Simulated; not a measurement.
# Rb2PtBr6: reading a single point

```
CELL_PARAMETERS angstrom
0.00000 5.10141 5.10141
5.10141 0.00000 5.10141
5.10141 5.10141 0.00000
ATOMIC_POSITIONS crystal
Rb 0.25000 0.25000 0.25000
Rb 0.75000 0.75000 0.75000
Pt 0.00000 0.00000 0.00000
Br 0.76000 0.24000 0.24000
Br 0.24000 0.76000 0.24000
Br 0.24000 0.76000 0.76000
Br 0.76000 0.24000 0.76000
Br 0.24000 0.24000 0.76000
Br 0.76000 0.76000 0.24000
```

Method: PBE, no spin polarisation; PAW, plane waves to 420 eV, 6×6×6 Γ-centred mesh, fermi-dirac occupations (width 0.1308 eV), atoms fixed.

(1) Which orbitals make up the band edges?

(2) Which element gives electrons and which takes them?

(3) Is it stable against the elements?

(4) What is the band gap?

(5) What does the stress say?

(6) Where is the largest force?

Origin: a known structure type with other elements, at an estimated volume, so it need not be a known compound. Caveats: no spin-orbit coupling, which can shift this gap by tenths of an eV.

Run time, from a saved density: 56 s on 1 thread of Intel(R) Xeon(R) 6975P-C (Granite Rapids) (shared host), peak memory 0.86 GiB. The time holds forces, stress, Bader, DOS, bands, ELF.

## Answers

(1) Within 0.7 eV of the edges, the states project mainly on Br p (87 %) and Pt d (12 %) below the gap and on Br p (59 %) and Pt d (34 %) above it.

(2) Bader charges in e: Rb +0.84, Pt +0.57, Br -0.37. In the mean Rb gives up most and Br takes most.

(3) -0.99 eV an atom against the elements' usual phases (free molecules for gases, crystals otherwise, with no correction for O₂ or N₂), so it is bound against them; other compounds may still compete. Relaxing would lower it.

(4) The gap is 1.12 eV, indirect (the least direct gap found is 1.16 eV).

(5) The pressure is 4.0 GPa (compression positive), so with the atoms held at these fractions the cell would first expand.

(6) The largest is on Br8 (and as large on other atoms): 0.55 eV/Å, components (0.00, 0.00, 0.55). It makes 180° with the line to a nearest neighbour, Pt3 at 2.45 Å, pointing away from it.
